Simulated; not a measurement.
All numbers below come from an electronic-structure code, DFT PBE, scalar-relativistic, plane waves, PAW. All cells share a 420 eV cutoff and Γ-centred k meshes spaced at most about 0.3 Å⁻¹ (about 0.25 or finer for metals, 2π included). No spin polarisation.

These are static total energies at zero pressure.

**Question.** Which of these relaxed structures of LiZr₄N₃ is the lowest in energy?
A.

```xyz
8
Lattice="3.2234 0.0000 0.0000 -1.6117 2.7915 0.0000 0.0000 0.0000 13.2918" Properties=species:S:1:pos:R:3 pbc="T T T"
Li    0.0000    0.0000    0.0000
Zr    0.0000    1.8610   10.6427
Zr    0.0000    1.8610    5.2433
Zr    1.6117    0.9305    2.6492
Zr    1.6117    0.9305    8.0485
N     0.0000    0.0000    6.6459
N     0.0000    0.0000    3.8587
N     0.0000    0.0000    9.4332
```

B.

```xyz
16
Lattice="3.2432 0.0000 0.0000 -1.6216 2.8087 0.0000 0.0000 0.0000 26.4399" Properties=species:S:1:pos:R:3 pbc="T T T"
Li    1.6216    0.9362   19.8300
Li    0.0000    1.8725    6.6100
Zr    0.0000    0.0000   22.5178
Zr    1.6216    0.9362   25.0752
Zr    0.0000    0.0000    3.9222
Zr    0.0000    1.8725    1.3648
Zr    0.0000    0.0000   17.1422
Zr    1.6216    0.9362   14.5847
Zr    0.0000    0.0000    9.2978
Zr    0.0000    1.8725   11.8552
N     0.0000    1.8725   23.7825
N     1.6216    0.9362    2.6575
N     0.0000    0.0000    0.0000
N     0.0000    1.8725   15.8774
N     1.6216    0.9362   10.5625
N     0.0000    0.0000   13.2200
```

**Answer.** B. The other, A, lies 48 meV/atom higher. Forms: B P6_3/mmc; A P-3m1. Counting N atoms around Li and Zr (those within 1.25 times the shortest such distance or 1.15 times the sum of covalent radii; a plus sign parts nearer from farther groups; the shortest distance is added where it is long for a bond; a slash parts the counts of unlike sites): B has Li 6+6 from 4.4 Å, Zr 3/6; A has Li 2 from 3.9 Å, Zr 3/6. Both come from invented guesses. The lowest form computed isn't among them: it has space group R-3m (No. 166), 14.9 Å³/atom and lies 8 meV/atom below the best shown.

Cells relaxed within their symmetry can be saddle points. Some types were kept out of the candidates beforehand, so the set may lack a known form.
